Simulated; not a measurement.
# SrO2: the volume at rest

SrO2 in the CaC2 structure, starting from this typed cell of 14.47 Å³ an atom.

```
CELL_PARAMETERS angstrom
-1.80000 1.80000 3.35000
1.80000 -1.80000 3.35000
1.80000 1.80000 -3.35000
ATOMIC_POSITIONS crystal
Sr 0.00000 0.00000 0.00000
O 0.38806 0.38806 0.00000
O 0.61194 0.61194 0.00000
```

Method (development build): k mesh 6×6×6; fixed occupations; no spin. Cell and atoms are relaxed to zero stress with the symmetry kept and no dispersion correction.

Caveats: coarse k mesh.

Task: What volume results under PBE, and how much do the potentials matter?

Result: 
| functional | potentials | cutoff (eV) | volume (Å³/atom) | change (%) |
| --- | --- | --- | --- | --- |
| PBE | all-electron PAW datasets (no frozen core) | 900 | 14.43 | -0.3 |
| PBE | unnamed code hand-made PAW | 930 | 14.43 | -0.3 |
| PBE | PseudoDojo norm-conserving | 1143 | 14.41 | -0.5 |
| PBE | norm-conserving | 1240 | 14.43 | -0.3 |
